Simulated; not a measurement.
**CoN: reading a single point**

```xyz
2
Lattice="0.0000 2.2170 2.2170 2.2170 0.0000 2.2170 2.2170 2.2170 0.0000" Properties=species:S:1:pos:R:3 pbc="T T T"
Co    0.0000    0.0000    0.0000
N     1.1085    1.1085    1.1085
```

Single point with r2SCAN, collinear spin. Cutoff 500 eV, PAW datasets, 9×9×9 Γ-centred k mesh, fermi-dirac filling (width 0.0304 eV).

Magnetic state (reached from a saved solution, and it need not be the lowest): Co1 up.

(1) What is the formation energy?

(2) Which element gives electrons and which takes them?

(3) How large are the moments?

(4) What happens at the Fermi level?

(5) Is the cell too large or too small?

(6) Describe some of the short contacts.

Origin: a known structure type with other elements, at an estimated volume, so it need not be a known compound. Caveats: semilocal functionals often miss the gap of such magnets; atoms or cell far from equilibrium.

Answers

(1) 0.25 eV an atom against the elements' usual phases (free molecules for gases, crystals otherwise, with no correction for O₂ or N₂), so at this geometry it isn't bound against them. Relaxing would lower it.

(2) Bader charges in e: Co +1.11, N -1.11. In the mean Co gives up most and N takes most.

(3) Co1 +1.09 μB of spin moment in Bader basins; net size 1.01 μB a cell.

(4) It is a metal, with about 1.5 states/eV a cell as the mean within 0.25 eV of the Fermi level, mostly Co d (63 %) and N p (31 %).

(5) The pressure is -24.5 GPa (compression positive), so with the atoms held at these fractions the cell would first shrink.

(6) Co–N at 1.92 Å: least valence density 0.81 e/Å³ and ELF 0.29 there. These are pseudo-fields; inside the PAW spheres they differ from the all-electron ones.

Timing: the run behind this (2 atoms in its input) took 18 s (wall time) on one thread (processor not recorded). The program was a development build.
